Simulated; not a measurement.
# HfTe2: how the settings move a single-point run, part 2 of 2

Question: which choices in the input matter for HfTe2?

Reference level DFT, PBE, plane waves, PAW. Earlier steps stand in the parts before.

## Step 5: Changing settings: occupations.method gaussian, occupations.width 0.05

input.yaml reads:

```yaml
crystal:
  lattice:
    - [3.974306541, 0.0, 0.0]
    - [-1.9871532705, 3.4418504269, 0.0]
    - [0.0, 0.0, 6.760078135]
  atoms:
    - { symbol: Hf, position: [0.0, 0.0, 0.0] }
    - { symbol: Te, position: [0.3333333333, 0.6666666667, 0.2580955092] }
    - { symbol: Te, position: [0.6666666667, 0.3333333333, 0.7419044908] }
kpoints:
  mp_grid: { grid: [6, 6, 4] }
hamiltonian:
  xc: pbe
scf:
  occupations: { method: gaussian, width: 0.05 }
  n_extra_bands: 4
output:
  forces: true
  stress: true
  eigenvalues: true
```

On the command line:

```console
$ dft run input.yaml --threads 4 --pin off --max-ram 3686MiB --backend cpu --events-out ev --progress --plain --runs-dir out
```

The program printed:

```text
Warning: RAYON_NUM_THREADS=4 ignored (pool sized by the plan → 4); use --threads N
scf.n_extra_bands = 4 over 29 filled bands (N_el = 58.0): the run solves 33 bands
Engine: dft, aarch64-unknown-linux-gnu
Pseudopotentials: kind: paw
Pseudopotential: Hf, paw, valence charge 26, recommended cutoff 420 eV (normal), Hf.paw
Pseudopotential: Te, paw, valence charge 16, recommended cutoff 420 eV (normal), Te.paw
Functional definition: PBE
  parameter kappa = 0.804
  parameter beta = 0.06672455060314922
  exchange = pbe_x(kappa = kappa, mu = beta*pi^2/3)
  correlation = pbe_c(beta = beta)
Crystal: 3 atoms, lattice volume = 92.471 Å³
Basis set: ecut = 420 eV, 1823 PW (Γ), exchange–correlation on 54×54×96 points (8 copies of the dense FFT grid, shifted against one another)
Bands: 33, of which v1, the nominal top of the filled ones, is band 29 counted from 1 (28 counted from 0)
Symmetry: 12 space group operations
Space group: P-3m1 (ITA 164), of the structure as read, at distance tolerance 4.5e-5 Å
k-points: 24 of 144
Non-local potential: Hf, projectors of the file, l = 0: 3, l = 1: 2, l = 2: 2, l = 3: 3
Non-local potential: Te, projectors of the file, l = 0: 2, l = 1: 2, l = 2: 2, l = 3: 2
PAW form: soft (Blöchl's): semilocal exchange-correlation on the pseudo side does not see the compensation charge
PAW one-centre angular grid: Hf, 590 points (default); XC on 64 Gauss nodes
PAW one-centre angular grid: Te, 590 points (default); XC on 64 Gauss nodes
Initial density: superposition of atomic densities (neutral atoms: chi_scale 0, normalization atom), corrected by the library's trained network
Initial wavefunctions: pseudopotential atomic-orbital guess
Functional: x = pbe(κ = 0.804, μ = 0.2195149727645171), c = pbe(β = 0.06672455060314922)
SCF iter   1: F=—  HF=-29683.715450 eV  |F-HF|=—  |Δ(HF+E_count)|=         —  Δρ=1.39e-3  dr2=2.25e-3  ethr=1.77e-3  ⟨swp⟩=6.0  Hψ=3042  notcnv=0
preconditioner: auto → LDOS  [metal: Δε(μ)=0.022 eV  Ē_g=10.646 eV  σ=0.050 eV  W_gap=0.24  n_scr=22 (ndim 8)  ℏωp=21.2 eV  f_vac=0.063  D(μ)=2.18/eV (n_scr^D=22)  β→1.0]
SCF iter   2: F=—  HF=-29683.715949 eV  |F-HF|=—  |Δ(HF+E_count)|=   4.99e-4  Δρ=6.37e-4  dr2=5.69e-4  ethr=3.88e-6  ⟨swp⟩=2.7  Hψ=1708  notcnv=0
SCF iter   3: F=—  HF=-29683.715813 eV  |F-HF|=—  |Δ(HF+E_count)|=   1.36e-4  Δρ=3.06e-4  dr2=1.07e-4  ethr=9.81e-7  ⟨swp⟩=2.0  Hψ=1462  notcnv=0
SCF iter   4: F=—  HF=-29683.715788 eV  |F-HF|=—  |Δ(HF+E_count)|=   2.48e-5  Δρ=7.49e-5  dr2=7.67e-6  ethr=1.85e-7  ⟨swp⟩=2.0  Hψ=1459  notcnv=0
SCF iter   5: F=—  HF=-29683.715803 eV  |F-HF|=—  |Δ(HF+E_count)|=   1.50e-5  Δρ=2.71e-5  dr2=9.42e-7  ethr=1.32e-8  ⟨swp⟩=2.0  Hψ=1484  notcnv=0
SCF iter   6: F=—  HF=-29683.715803 eV  |F-HF|=—  |Δ(HF+E_count)|=   5.94e-7  Δρ=1.13e-5  dr2=1.09e-7  ethr=1.62e-9  ⟨swp⟩=2.0  Hψ=1486  notcnv=0
SCF iter   7: F=-29683.715803 eV  HF=-29683.715803 eV  |F-HF|=3.35e-8  |Δ(HF+E_count)|=   3.26e-8  Δρ=4.08e-6  dr2=3.96e-8  ethr=1.72e-10  ⟨swp⟩=6.0  Hψ=3155  notcnv=0
SCF 1 converged in 7 iterations: F = -29683.715803 eV  dr2 = 3.96e-8
SCF converged after 7 iterations
Free energy (F): -29683.715803 eV
Harris-Foulkes:  -29683.715803 eV  (|F-HF|=3.35e-8)
Internal energy: -29683.713054 eV  (E = F + TS)
E sigma→0 (E₀):  -29683.714428 eV
Entropy (-TS):   -0.002749 eV (-0.916 meV/atom)
Fermi energy:    10.999135 eV
--- Per-component energies (eV) ---
  E_band       = -664.000397
  E_kinetic    = 781.913132
  E_local      = -10092.330029  (includes V_loc(G=0)·N_el)
  E_nonlocal   = -1864.485219
  E_hartree    = 5159.742644
  E_xc         = -547.855058
  E_vxc        = -473.547422  (∫ρ·V_xc dr)
  E_paw        = -16251.651933  (= ΣΔE_a)
  E_vpaw       = 664.978060  (= ΣTr[D̂ρ^β])
  E_aug_tail   = -0.000419  (compensation charges beyond the density's cutoff)
  E_ewald      = -6869.046172
  E_smearing   = -0.002749  (= −TS)
  E_closure    = 0.000000  (closes the sum)
  Σ components = -29683.715803   (vs F -29683.715803, Δ=0.00e0)
--- Forces (eV/Å), atoms counted from 1 ---
  atom   1  Hf    -0.00000000     0.00000000     0.00000000
  atom   2  Te     0.00000000     0.00000000     0.21135486
  atom   3  Te    -0.00000000    -0.00000000    -0.21135486
  max |Σ_I F_I| component: 2.63e-30 eV/Å
--- Stress (GPa, compression-positive) ---
        0.573198      -0.000000       0.000000
        0.000000       0.573198       0.000000
        0.000000       0.000000       2.281693
  P = ⅓ Tr σ = 1.1427 GPa (11.427 kbar)
--- Band table (eV; the first three rows and the last of 24) ---
  k-point 0: bands = ["-51.9503", "-25.4885", "-25.4885", "-25.4857", "-25.4857", "-25.4682", "-25.4682", "-25.4670", "-25.4670", "-25.4586", "-25.4574", "-20.5707", "-20.5616", "-20.5616", "-1.9441", "-1.9231", "-1.9209", "-1.9093", "-1.9093", "-1.9043", "-1.9043", "-1.2560", "0.1891", "5.7690", "8.7409", "8.7409", "10.9997", "11.2836", "11.2836", "11.7882", "11.8502", "11.8502", "14.8340"]
  k-point 1: bands = ["-51.9503", "-25.4891", "-25.4891", "-25.4852", "-25.4852", "-25.4680", "-25.4680", "-25.4671", "-25.4671", "-25.4584", "-25.4576", "-20.5707", "-20.5616", "-20.5616", "-1.9447", "-1.9237", "-1.9209", "-1.9093", "-1.9093", "-1.9043", "-1.9043", "-1.1341", "-0.0321", "6.2834", "8.7704", "8.7704", "9.7507", "11.1718", "11.1718", "11.8391", "11.8391", "12.2051", "15.0680"]
  k-point 2: bands = ["-51.9503", "-25.4895", "-25.4895", "-25.4847", "-25.4847", "-25.4678", "-25.4678", "-25.4673", "-25.4673", "-25.4580", "-25.4580", "-20.5707", "-20.5616", "-20.5616", "-1.9452", "-1.9243", "-1.9209", "-1.9093", "-1.9093", "-1.9043", "-1.9043", "-0.9484", "-0.3096", "7.1341", "8.5303", "8.8015", "8.8015", "11.0655", "11.0655", "11.8273", "11.8273", "12.3264", "15.3243"]
  k-point 23: bands = ["-51.9487", "-25.4887", "-25.4846", "-25.4846", "-25.4825", "-25.4688", "-25.4688", "-25.4677", "-25.4671", "-25.4550", "-25.4550", "-20.6103", "-20.6103", "-20.5467", "-1.9329", "-1.9313", "-1.9122", "-1.9122", "-1.9105", "-1.9105", "-1.9036", "0.4160", "0.4160", "6.8037", "7.0338", "7.0338", "8.0479", "8.9636", "8.9636", "12.4762", "12.7311", "12.7311", "15.3182"]
```

Wall time 1.1 s (4 threads of Arm Neoverse V2, shared host); peak memory 0.43 GiB.

Changing the smearing hardly moves the energy: 0.0 meV/atom.

## Step 6: Changed: occupations.method gaussian, occupations.width 0.5

input.yaml reads:

```yaml
crystal:
  lattice:
    - [3.974306541, 0.0, 0.0]
    - [-1.9871532705, 3.4418504269, 0.0]
    - [0.0, 0.0, 6.760078135]
  atoms:
    - { symbol: Hf, position: [0.0, 0.0, 0.0] }
    - { symbol: Te, position: [0.3333333333, 0.6666666667, 0.2580955092] }
    - { symbol: Te, position: [0.6666666667, 0.3333333333, 0.7419044908] }
kpoints:
  mp_grid: { grid: [6, 6, 4] }
hamiltonian:
  xc: pbe
scf:
  occupations: { method: gaussian, width: 0.5 }
  n_extra_bands: 4
output:
  forces: true
  stress: true
  eigenvalues: true
```

On the command line:

```console
$ dft run input.yaml --threads 4 --pin off --max-ram 3686MiB --backend cpu --events-out ev --progress --plain --runs-dir out
```

The program printed:

```text
Warning: RAYON_NUM_THREADS=4 ignored (pool sized by the plan → 4); use --threads N
scf.n_extra_bands = 4 over 29 filled bands (N_el = 58.0): the run solves 33 bands
[... 9 set-up lines as earlier in the session ...]
Crystal: 3 atoms, lattice volume = 92.471 Å³
Basis set: ecut = 420 eV, 1823 PW (Γ), exchange–correlation on 54×54×96 points (8 copies of the dense FFT grid, shifted against one another)
Bands: 33, of which v1, the nominal top of the filled ones, is band 29 counted from 1 (28 counted from 0)
[... 2 set-up lines as earlier in the session ...]
k-points: 24 of 144
[... 8 set-up lines as earlier in the session ...]
SCF iter   1: F=—  HF=-29683.774220 eV  |F-HF|=—  |Δ(HF+E_count)|=         —  Δρ=1.77e-3  dr2=5.41e-3  ethr=1.77e-3  ⟨swp⟩=5.0  Hψ=2777  notcnv=0
preconditioner: auto → LDOS  [metal: Δε(μ)=0.167 eV  Ē_g=10.649 eV  σ=0.500 eV  W_gap=0.19  n_scr=22 (ndim 8)  ℏωp=21.2 eV  f_vac=0.063  D(μ)=0.89/eV (n_scr^D=2)  β→1.0]
SCF iter   2: F=—  HF=-29683.774266 eV  |F-HF|=—  |Δ(HF+E_count)|=   4.58e-5  Δρ=8.49e-4  dr2=1.58e-3  ethr=9.33e-6  ⟨swp⟩=2.8  Hψ=1903  notcnv=0
SCF iter   3: F=—  HF=-29683.773900 eV  |F-HF|=—  |Δ(HF+E_count)|=   3.67e-4  Δρ=2.79e-4  dr2=1.67e-4  ethr=2.73e-6  ⟨swp⟩=2.2  Hψ=1497  notcnv=0
SCF iter   4: F=—  HF=-29683.773871 eV  |F-HF|=—  |Δ(HF+E_count)|=   2.83e-5  Δρ=6.97e-5  dr2=6.09e-6  ethr=2.89e-7  ⟨swp⟩=2.0  Hψ=1195  notcnv=0
SCF iter   5: F=—  HF=-29683.773883 eV  |F-HF|=—  |Δ(HF+E_count)|=   1.19e-5  Δρ=1.66e-5  dr2=1.82e-7  ethr=1.05e-8  ⟨swp⟩=2.0  Hψ=1479  notcnv=0
SCF iter   6: F=-29683.773884 eV  HF=-29683.773884 eV  |F-HF|=6.20e-9  |Δ(HF+E_count)|=   3.49e-7  Δρ=4.60e-6  dr2=2.27e-8  ethr=1.72e-10  ⟨swp⟩=7.2  Hψ=3552  notcnv=0
SCF 1 converged in 6 iterations: F = -29683.773884 eV  dr2 = 2.27e-8
SCF converged after 6 iterations
Free energy (F): -29683.773884 eV
Harris-Foulkes:  -29683.773884 eV  (|F-HF|=6.20e-9)
Internal energy: -29683.665026 eV  (E = F + TS)
E sigma→0 (E₀):  -29683.719455 eV
Entropy (-TS):   -0.108858 eV (-36.286 meV/atom)
Fermi energy:    10.880170 eV
--- Per-component energies (eV) ---
  E_band       = -663.661616
  E_kinetic    = 781.989720
  E_local      = -10092.636165  (includes V_loc(G=0)·N_el)
  E_nonlocal   = -1864.491976
  E_hartree    = 5160.034978
  E_xc         = -547.850713
  E_vxc        = -473.542353  (∫ρ·V_xc dr)
  E_paw        = -16251.664280  (= ΣΔE_a)
  E_vpaw       = 664.945107  (= ΣTr[D̂ρ^β])
  E_aug_tail   = -0.000419  (compensation charges beyond the density's cutoff)
  E_ewald      = -6869.046172
  E_smearing   = -0.108858  (= −TS)
  E_closure    = 0.000000  (closes the sum)
  Σ components = -29683.773884   (vs F -29683.773884, Δ=0.00e0)
--- Forces (eV/Å), atoms counted from 1 ---
  atom   1  Hf    -0.00000000     0.00000000     0.00000000
  atom   2  Te     0.00000000     0.00000000     0.20877666
  atom   3  Te    -0.00000000    -0.00000000    -0.20877666
  max |Σ_I F_I| component: 2.31e-18 eV/Å
--- Stress (GPa, compression-positive) ---
        0.680190       0.000000       0.000000
        0.000000       0.680190       0.000000
        0.000000       0.000000       2.068443
  P = ⅓ Tr σ = 1.1429 GPa (11.429 kbar)
--- Band table (eV; the first three rows and the last of 24) ---
  k-point 0: bands = ["-51.9255", "-25.4974", "-25.4974", "-25.4947", "-25.4947", "-25.4794", "-25.4794", "-25.4782", "-25.4782", "-25.4729", "-25.4718", "-20.5447", "-20.5397", "-20.5397", "-1.9197", "-1.8985", "-1.8965", "-1.8847", "-1.8847", "-1.8799", "-1.8799", "-1.2597", "0.1847", "5.7628", "8.7451", "8.7451", "10.9896", "11.2819", "11.2819", "11.8003", "11.8642", "11.8642", "14.8374"]
  k-point 1: bands = ["-51.9255", "-25.4982", "-25.4982", "-25.4940", "-25.4940", "-25.4793", "-25.4793", "-25.4782", "-25.4782", "-25.4728", "-25.4719", "-20.5447", "-20.5397", "-20.5397", "-1.9204", "-1.8992", "-1.8965", "-1.8847", "-1.8847", "-1.8799", "-1.8799", "-1.1377", "-0.0367", "6.2777", "8.7748", "8.7748", "9.7431", "11.1698", "11.1698", "11.8530", "11.8530", "12.2161", "15.0721"]
  k-point 2: bands = ["-51.9255", "-25.4987", "-25.4987", "-25.4935", "-25.4935", "-25.4793", "-25.4793", "-25.4783", "-25.4783", "-25.4724", "-25.4724", "-20.5447", "-20.5397", "-20.5397", "-1.9209", "-1.8997", "-1.8965", "-1.8847", "-1.8847", "-1.8799", "-1.8799", "-0.9513", "-0.3147", "7.1304", "8.5206", "8.8062", "8.8062", "11.0632", "11.0632", "11.8411", "11.8411", "12.3384", "15.3293"]
  k-point 23: bands = ["-51.9239", "-25.4984", "-25.4945", "-25.4945", "-25.4918", "-25.4792", "-25.4792", "-25.4782", "-25.4781", "-25.4693", "-25.4693", "-20.5885", "-20.5885", "-20.5207", "-1.9080", "-1.9068", "-1.8880", "-1.8880", "-1.8857", "-1.8857", "-1.8793", "0.4107", "0.4107", "6.8086", "7.0336", "7.0336", "8.0483", "8.9604", "8.9604", "12.4894", "12.7388", "12.7388", "15.3255"]
```

Wall time 0.99 s (4 threads of Arm Neoverse V2, shared host); peak memory 0.43 GiB.

Changing the smearing moves the energy by -1.7 meV/atom (σ→0 values).

## Step 7: Changed: mp_grid.grid [2, 2, 2]

input.yaml reads:

```yaml
crystal:
  lattice:
    - [3.974306541, 0.0, 0.0]
    - [-1.9871532705, 3.4418504269, 0.0]
    - [0.0, 0.0, 6.760078135]
  atoms:
    - { symbol: Hf, position: [0.0, 0.0, 0.0] }
    - { symbol: Te, position: [0.3333333333, 0.6666666667, 0.2580955092] }
    - { symbol: Te, position: [0.6666666667, 0.3333333333, 0.7419044908] }
kpoints:
  mp_grid: { grid: [2, 2, 2] }
hamiltonian:
  xc: pbe
scf:
  occupations: { method: fermi_dirac, width: 0.02 }
  n_extra_bands: 4
output:
  forces: true
  stress: true
  eigenvalues: true
```

On the command line:

```console
$ dft run input.yaml --threads 4 --pin off --max-ram 3686MiB --backend cpu --events-out ev --progress --plain --runs-dir out
```

The program printed:

```text
Warning: RAYON_NUM_THREADS=4 ignored (pool sized by the plan → 4); use --threads N
scf.n_extra_bands = 4 over 29 filled bands (N_el = 58.0): the run solves 33 bands
[... 9 set-up lines as earlier in the session ...]
Crystal: 3 atoms, lattice volume = 92.471 Å³
Basis set: ecut = 420 eV, 1823 PW (Γ), exchange–correlation on 54×54×96 points (8 copies of the dense FFT grid, shifted against one another)
Bands: 33, of which v1, the nominal top of the filled ones, is band 29 counted from 1 (28 counted from 0)
[... 2 set-up lines as earlier in the session ...]
k-points: 4 of 8
[... 8 set-up lines as earlier in the session ...]
SCF iter   1: F=—  HF=-29682.152588 eV  |F-HF|=—  |Δ(HF+E_count)|=         —  Δρ=1.09e-2  dr2=3.24e-1  ethr=1.77e-3  ⟨swp⟩=6.0  Hψ=497  notcnv=0
preconditioner: auto → LDOS  [metal: Δε(μ)=0.025 eV  Ē_g=10.533 eV  σ=0.020 eV  W_gap=0.30  n_scr=22 (ndim 8)  ℏωp=21.2 eV  f_vac=0.063  D(μ)=13.25/eV (n_scr^D=208)  β→1.0]
SCF iter   2: F=—  HF=-29682.125193 eV  |F-HF|=—  |Δ(HF+E_count)|=   2.74e-2  Δρ=8.63e-3  dr2=7.10e-2  ethr=5.59e-4  ⟨swp⟩=2.5  Hψ=191  notcnv=0
SCF iter   3: F=—  HF=-29682.114001 eV  |F-HF|=—  |Δ(HF+E_count)|=   1.12e-2  Δρ=1.94e-3  dr2=2.84e-3  ethr=1.22e-4  ⟨swp⟩=2.2  Hψ=229  notcnv=0
SCF iter   4: F=—  HF=-29682.115096 eV  |F-HF|=—  |Δ(HF+E_count)|=   1.10e-3  Δρ=7.51e-4  dr2=5.13e-4  ethr=4.90e-6  ⟨swp⟩=2.0  Hψ=218  notcnv=0
SCF iter   5: F=—  HF=-29682.115247 eV  |F-HF|=—  |Δ(HF+E_count)|=   1.50e-4  Δρ=3.96e-4  dr2=1.66e-4  ethr=8.84e-7  ⟨swp⟩=2.0  Hψ=247  notcnv=0
SCF iter   6: F=—  HF=-29682.115177 eV  |F-HF|=—  |Δ(HF+E_count)|=   6.95e-5  Δρ=9.02e-5  dr2=8.63e-6  ethr=2.86e-7  ⟨swp⟩=2.0  Hψ=246  notcnv=0
SCF iter   7: F=—  HF=-29682.115190 eV  |F-HF|=—  |Δ(HF+E_count)|=   1.32e-5  Δρ=3.64e-5  dr2=1.23e-6  ethr=1.49e-8  ⟨swp⟩=2.0  Hψ=191  notcnv=0
SCF iter   8: F=—  HF=-29682.115191 eV  |F-HF|=—  |Δ(HF+E_count)|=   5.07e-7  Δρ=1.30e-5  dr2=2.76e-7  ethr=2.12e-9  ⟨swp⟩=2.8  Hψ=248  notcnv=0
SCF iter   9: F=-29682.115191 eV  HF=-29682.115191 eV  |F-HF|=3.75e-8  |Δ(HF+E_count)|=   3.79e-8  Δρ=4.70e-6  dr2=4.88e-8  ethr=1.72e-10  ⟨swp⟩=4.2  Hψ=445  notcnv=0
SCF 1 converged in 9 iterations: F = -29682.115191 eV  dr2 = 4.88e-8
SCF converged after 9 iterations
Free energy (F): -29682.115191 eV
Harris-Foulkes:  -29682.115191 eV  (|F-HF|=3.75e-8)
Internal energy: -29682.103536 eV  (E = F + TS)
E sigma→0 (E₀):  -29682.109363 eV
Entropy (-TS):   -0.011655 eV (-3.885 meV/atom)
Fermi energy:    11.043878 eV
--- Per-component energies (eV) ---
  E_band       = -656.473161
  E_kinetic    = 783.960960
  E_local      = -10098.382416  (includes V_loc(G=0)·N_el)
  E_nonlocal   = -1864.607003
  E_hartree    = 5165.011541
  E_xc         = -547.384423
  E_vxc        = -473.080095  (∫ρ·V_xc dr)
  E_paw        = -16251.655605  (= ΣΔE_a)
  E_vpaw       = 665.601334  (= ΣTr[D̂ρ^β])
  E_aug_tail   = -0.000419  (compensation charges beyond the density's cutoff)
  E_ewald      = -6869.046172
  E_smearing   = -0.011655  (= −TS)
  E_closure    = -0.000000  (closes the sum)
  Σ components = -29682.115191   (vs F -29682.115191, Δ=0.00e0)
--- Forces (eV/Å), atoms counted from 1 ---
  atom   1  Hf     0.00000000    -0.00000000     0.00000000
  atom   2  Te     0.00000000     0.00000000     0.23096674
  atom   3  Te    -0.00000000    -0.00000000    -0.23096674
  max |Σ_I F_I| component: 8.62e-26 eV/Å
--- Stress (GPa, compression-positive) ---
        2.258636      -0.000000       0.000000
        0.000000       2.258636       0.000000
        0.000000       0.000000       2.862212
  P = ⅓ Tr σ = 2.4598 GPa (24.598 kbar)
--- Band table (eV) ---
  k-point 0: bands = ["-51.6710", "-25.5163", "-25.5163", "-25.5140", "-25.5140", "-25.4818", "-25.4818", "-25.4807", "-25.4807", "-25.4658", "-25.4647", "-20.3473", "-20.2865", "-20.2865", "-1.6563", "-1.6519", "-1.6376", "-1.6376", "-1.6337", "-1.6337", "-1.6273", "-1.2526", "0.1765", "5.8224", "8.8116", "8.8116", "11.0357", "11.2503", "11.2503", "11.8681", "11.9930", "11.9930", "14.8936"]
  k-point 1: bands = ["-51.6710", "-25.5168", "-25.5168", "-25.5136", "-25.5136", "-25.4816", "-25.4816", "-25.4808", "-25.4808", "-25.4652", "-25.4652", "-20.3474", "-20.2865", "-20.2865", "-1.6592", "-1.6526", "-1.6376", "-1.6376", "-1.6337", "-1.6337", "-1.6273", "-0.9363", "-0.3270", "7.2053", "8.5486", "8.8766", "8.8766", "11.0300", "11.0300", "11.9687", "11.9687", "12.3935", "15.3902"]
  k-point 2: bands = ["-51.6696", "-25.5164", "-25.5135", "-25.5114", "-25.5091", "-25.4845", "-25.4833", "-25.4825", "-25.4793", "-25.4631", "-25.4623", "-20.3596", "-20.3252", "-20.3019", "-1.6548", "-1.6487", "-1.6421", "-1.6398", "-1.6354", "-1.6290", "-1.6260", "0.2201", "0.3374", "5.8888", "7.5000", "8.3299", "8.4423", "8.7914", "9.5607", "11.1181", "13.5435", "13.5513", "14.4155"]
  k-point 3: bands = ["-51.6696", "-25.5167", "-25.5132", "-25.5108", "-25.5096", "-25.4844", "-25.4830", "-25.4817", "-25.4809", "-25.4626", "-25.4624", "-20.3596", "-20.3252", "-20.3019", "-1.6540", "-1.6486", "-1.6421", "-1.6398", "-1.6354", "-1.6290", "-1.6260", "0.0944", "0.4943", "5.8032", "6.8352", "8.3736", "8.5676", "9.7707", "9.9419", "10.9217", "13.5473", "13.5595", "14.8181"]
```

Run time: 0.45 s. Hardware: 4 threads of Arm Neoverse V2, shared host; peak memory 0.35 GiB.

Changing the k-point mesh moves the energy by +533.5 meV/atom, and the pressure goes from 1.1 to 2.5 GPa. The energy is not variational in the mesh, so the sign tells nothing.

## Step 8: Comparison

The summary covers parts 1 to 2.

| run | ending | energy change | pressure (GPa) | gap (eV) | force (eV/Å) | cycles | time |
| --- | --- | --- | --- | --- | --- | --- | --- |
| reference | converged | 0 | 1.1 | 0.00 | 0.21 | 7 | 1.4 s |
| 1: occupations.method methfessel_paxton, occupations.width 0.001 | converged | +0.1 meV/atom (σ→0) | 1.1 | 0.00 | 0.22 | 8 | 1 s |
| 2: ecutwfc 300 | converged | +71.4 meV/atom | 1.2 | 0.00 | 0.22 | 7 | 0.7 s |
| 3: occupations.method gaussian, occupations.width 0.05 | converged | 0.0 meV/atom (σ→0) | 1.1 | 0.00 | 0.21 | 7 | 1.1 s |
| 4: occupations.method gaussian, occupations.width 0.5 | converged | -1.7 meV/atom (σ→0) | 1.1 | 0.00 | 0.21 | 6 | 0.99 s |
| 5: mp_grid.grid [2, 2, 2] | converged | +533.5 meV/atom | 2.5 | 0.00 | 0.23 | 9 | 0.45 s |

Times don't compare one to one where runs were asked for different outputs or read a saved state (see the inputs); cycles may leave out searches for a lower state.

Residual by cycle in the longest SCF loop of each run; runs are numbered as in the table. The quantity is the density residual dr2, in eV.

```
cycle  reference    run 1    run 2    run 3    run 4    run 5
    1    0.00225  0.00244  0.00363  0.00225  0.00541    0.324
    2     5.6e-4   6.3e-4   0.0163   5.7e-4  0.00158    0.071
    3     1.1e-4   4.5e-5   1.4e-4   1.1e-4   1.7e-4  0.00284
    4     8.4e-6   1.8e-5   7.9e-5   7.7e-6   6.1e-6   5.1e-4
    5     1.0e-6   3.0e-6   1.1e-5   9.4e-7   1.8e-7   1.7e-4
    6     1.2e-7   6.5e-7   1.0e-6   1.1e-7   2.3e-8   8.6e-6
    7     4.4e-8   1.8e-7   4.7e-8   4.0e-8        -   1.2e-6
    8          -   6.4e-9        -        -        -   2.8e-7
    9          -        -        -        -        -   4.9e-8
```

**Reading.** Run 2 ran under the cutoff that the potentials recommend, as the log warns, so basis error is mixed into its values.
